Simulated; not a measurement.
# BiF3-type GdBr3

Computed with an electronic-structure code (plane waves, PAW, 420 eV cutoff): PBE+U (U_eff = 6 eV on Gd 4f), scalar-relativistic, collinear spin, Γ-centred 6×6×6 mesh, 0.05 eV Gaussian smearing. The datasets are the program's generated set soft_2.

```
Gd Br
1.0
     0.00000    3.71749    3.71749
     3.71749    0.00000    3.71749
     3.71749    3.71749    0.00000
Gd Br
1 3
Direct
  0.00000 0.00000 0.00000
  0.50000 0.50000 0.50000
  0.25000 0.25000 0.25000
  0.75000 0.75000 0.75000
```

This is a trial structure; measured cells of the compound in the Crystallography Open Database are in space group C2/m.

Magnetic state: ferromagnetic, site spin moments Gd 7.06 μB.

The run above is the reference. The same cell was run again with other input settings; several of them aren't fit for production, so the rows show the settings' effect and aren't properties of the material.

| keys changed | outcome | ΔE (meV/atom) | P (GPa) | gap on the mesh (eV) | cell moment (μB) | largest force component (eV/Å) | SCF iterations | rough core-seconds | new warnings |
| --- | --- | --- | --- | --- | --- | --- | --- | --- | --- |
| none (reference) | converged | 0.0 | 0.0 | 1.36 | 7.00 | 0.000 | – | – | – |
| scf.initial_density.chi_scale: 0.0; basis.ecutwfc: 420 → "29.4 Ry" | converged | 0.3 | 0.0 | 1.36 | 7.00 | 0.000 | 10 | 9 | cutoff below recommended |
| hamiltonian.pseudopotentials: {"kind": "paw", "source": "jth"} | refused | – | – | – | – | – | 0 | 0.1 | – |
| scf.occupations.width: 0.05 → null; scf.occupations.method: "gaussian" → "tetrahedron" | converged | 0.0 | 0.0 | 1.36 | 7.00 | 0.000 | 14 | 16 | band table not solved further; tetrahedron derivatives may miss energy slope |
| scf.occupations.method: "gaussian" → "cold"; scf.occupations.width: 0.05 → 0.1 | converged | 0.0 | 0.0 | 1.36 | 7.00 | 0.000 | 12 | 19 | – |

These changes also left energy (to 0.1 meV/atom), pressure, gap, moment and forces as in the reference: crystal.symmetry: {"detect": false}.

ΔE is the energy with the smearing extrapolated to zero. It is left out where the change alters the Hamiltonian or the spin treatment. The varied runs start from atomic densities (corrected by the program's trained start where that serves), with the default search for lower states unless a row changes it, while the reference went on from a saved state, so a magnet may end in another state whatever the setting.

Problem. What happens with these changes: scf.n_extra_bands: 1; basis.ecutwfc: 420 → "350 eV"; scf.occupations.method: "gaussian" → "fermi_dirac"; scf.occupations.width: 0.05 → 0.01?

Solution. outcome refused, SCF iterations 0, rough core-seconds 0.14. Message: inconsistent input (scf.n_extra_bands): n_bands = 21 cannot host the net starting moment |Σ_I m_I| = 7.0000 μB: with N_el = 39 the majority spin channel must hold (N_el + |M|)/2 = 23.0000 electrons at no more than one per band — at least 23 bands (21 bands cap the reachable moment at 2·n_bands − N_el = 3.0000 μB); …

Problem. What happens with these changes: basis.xc_grid: 4; kpoints.mp_grid.grid: [6, 6, 6] → [2, 2, 2]?

Solution. outcome converged, ΔE (meV/atom) 68.9, P (GPa) 1.1, gap on the mesh (eV) 1.26, cell moment (μB) 7.00, largest force component (eV/Å) 0.000, SCF iterations 11, rough core-seconds 4.

2 further runs (cut off, refused for memory, with changed atoms or starts, or in doubt) are left out.

Of the reference: No spin–orbit coupling, a notable omission for heavy elements. The run wasn't fully tested for a lower electronic state. Site moments are of spin, integrated over atomic spheres. A displaced or strained copy of the relaxed cell lay 1.1 meV/atom lower, so the structure isn't a true minimum at this level.

Hardware used for the timed runs behind this: 2 threads of Arm Neoverse V2. The machines were shared, and the program was a development build.
